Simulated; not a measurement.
A free-standing Janus 2H monolayer of SbSCl, relaxed with r2SCAN. In-plane lattice: a = 3.803 Å, b = 3.803 Å, γ = 120.0°; thickness between the outer nuclei 3.42 Å. Sb is surrounded by 3 S at 2.67 Å and 3 Cl at 2.91 Å; S is surrounded by 3 Sb at 2.67 Å; Cl is surrounded by 3 Sb at 2.91 Å.

```
CELL_PARAMETERS angstrom
3.80349 0.00000 0.00000
-1.90175 3.29392 0.00000
0.00000 0.00000 30.03914
ATOMIC_POSITIONS crystal
Sb 0.33333 0.66667 0.30385
S 0.66667 0.33333 0.35449
Cl 0.66667 0.33333 0.24048
```
Periodic in the plane only; c spans the vacuum.

The questions ask for values computed with a PAW code on this geometry. The cell comes from a prototype generator: it can be a known phase or a hypothetical one. No magnetic order is allowed.

(1) Is there a gap with PBE, and of what kind?

(2) How does the gap change from PBE to PBE+SOC (12×12×1)?

(3) Estimate the gap with r2SCAN on 12×12×1.

(4) Estimate the gap with r2SCANh on 6×6×1.

(5) Order these levels by the gap that they give, smallest first.
A. LDA
B. HSE06
C. r2SCAN
D. r2SCANh
E. PBE
F. PBE0

(6) What do these levels agree on?

Results:

(1) PBE gives an indirect gap of 1.67 eV, from K–Γ (0.60 of the way from K) to M; the least direct gap is 2.21 eV at Γ–M (0.50 of the way from Γ).

(2) With PBE+SOC the valence top lies at K–Γ (0.62 of the way from K) and the conduction bottom at M, 1.63 eV higher; the smallest vertical gap, at Γ–M (0.50 of the way from Γ), is 2.11 eV. The gap differs by -0.04 eV from PBE's.

(3) The r2SCAN gap is indirect, 1.84 eV (K–Γ (0.62 of the way from K) to M), below the direct gap of 2.39 eV at Γ–M (0.50 of the way from Γ). The gap differs by +0.17 eV from PBE's.

(4) The r2SCANh gap is indirect, 2.32 eV (K–Γ (0.62 of the way from K) to M), below the direct gap of 2.88 eV at Γ–M (0.50 of the way from Γ). The gap differs by +0.65 eV from PBE's.

(5) A (1.59 eV), E (1.67 eV), C (1.84 eV), B (2.25 eV), D (2.32 eV), F (2.92 eV).

(6) r2SCAN covers 31 % of the step from PBE to HSE06, while HSE06 needs about 9 times r2SCAN's rough cost (on a coarser mesh). For gaps to 0.1 eV, spin-orbit coupling (up to 0.10 eV here) has to be included. All these functionals give a gap of the same kind, indirect.

Only the levels marked +SOC include spin-orbit coupling.

Where an edge lies off the special points, it is a point of the mesh or the k point where a search put PBE's edge or least direct gap, reused for the other functionals, whose own edges may lie a little apart; PBE's own value is read along its path and can be a few hundredths of an eV high.

The meshes of the hybrids are coarse, so their gaps aren't converged to the digits shown.

For some runs the program warns that the potential is rough where the density is thin, which bears on empty states near the vacuum.

Run but not listed, since they were read on a mesh alone, on too coarse a mesh, or into states of the vacuum: LC-ωPBE.

Timing: 10 timed runs behind this (inputs of 3 atoms) took 5 s to 6.9 min of wall time each (median 35 s), on 4 threads of Intel Xeon 6975P-C (Granite Rapids). Among them: LDA single point, 5 s; PBE band structure, 5.5 s; PBE relaxation, 33 s; r2SCAN relaxation, 36 s; HSE06 single point, 98 s; r2SCANh single point, 1.8 min. Launch command: `dft run input.yaml --threads 4 --pin off --max-ram 5529MiB --backend cpu --events-out ev --progress --plain --runs-dir out`. This isn't a like-for-like benchmark. The hosts were shared with other jobs. The program was a development build.
